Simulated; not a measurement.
Method: DFT PBE, scalar-relativistic, plane waves, PAW. All cells share a 420 eV cutoff and Γ-centred k meshes spaced at most about 0.3 Å⁻¹ (about 0.25 or finer for metals, 2π included). No spin polarisation.

Each guess is relaxed in cell and atoms at zero pressure, on a coarse mesh first where it starts far from rest and then on a converged one. The steps can't lower the symmetry of the start, but it can rise. Energies are static (0 K, no zero-point motion).

Two unrelaxed guesses for Si5C:

Guess 1.

Space group P6/mmm (No. 191). a = 3.721 Å, b = 3.721 Å, c = 7.989 Å, α = 90.00°, β = 90.00°, γ = 120.00°
| atom | site | symmetry | x | y | z |
| --- | --- | --- | --- | --- | --- |
| Si | 2c | -6m2 | 0.3333 | 0.6667 | 0.0000 |
| Si | 2d | -6m2 | 0.3333 | 0.6667 | 0.5000 |
| Si | 1b | 6/mmm | 0.0000 | 0.0000 | 0.5000 |
| C | 1a | 6/mmm | 0.0000 | 0.0000 | 0.0000 |

Guess 2.

Space group F-43m (No. 216). a = 7.356 Å, b = 7.356 Å, c = 7.356 Å, α = 90.00°, β = 90.00°, γ = 90.00°
| atom | site | symmetry | x | y | z |
| --- | --- | --- | --- | --- | --- |
| Si | 4c | -43m | 0.2500 | 0.2500 | 0.2500 |
| Si | 16e | .3m | 0.6250 | 0.1250 | 0.1250 |
| C | 4a | -43m | 0.0000 | 0.0000 | 0.0000 |

Question: Where do they end, and which end is lower?

Answer: Guess 1 ends lower, by 0.55 eV/atom. Guess 1: P6/mmm at 16.0 Å³/atom → P6/mmm at 13.4 Å³/atom; Guess 2: F-43m at 16.6 Å³/atom → F-43m at 14.4 Å³/atom. Counting Si atoms around C (those within 1.25 times the shortest such distance or 1.15 times the sum of covalent radii; the shortest distance is added where it is long for a bond), the end of guess 1 has C 8 from 2.4 Å and the end of guess 2 has C 16 from 2.9 Å. The end of guess 1 holds Si–Si chains (shortest 2.36 Å); the end of guess 2 holds Si–Si bonds in all directions (shortest 2.47 Å). End of guess 1. Conventional cell: a = 4.436 Å, c = 4.713 Å. Around Si on a site of symmetry -6m2 lie 2 Si at 2.36 Å, 3 Si at 2.56 Å and 3 C at 2.56 Å; Si on a second site of symmetry -6m2 is surrounded by 2 Si at 2.36 Å and 6 Si at 2.56 Å; around C lie 2 Si at 2.36 Å and 6 Si at 2.56 Å; 1 more site not described. End of guess 2. Conventional cell: a = 7.011 Å. Si on a site of symmetry 3m has 6 Si at 2.47–2.49 Å, 3 C at 2.91 Å and 3 Si at 2.91 Å; Si on a site of symmetry -43m has 12 Si at 2.91 Å and 4 C at 3.04 Å; C has 16 Si at 2.91–3.04 Å (long contacts).

Ends held by symmetry can be saddle points. Neither end is the lowest form computed: that has space group P2_1 (No. 4) and lies 0.44 eV/atom below the better end. Even the lowest of the cells shown lies +0.85 eV/atom against the elements. Some types were kept out of the candidates beforehand, so the set may lack a known form.
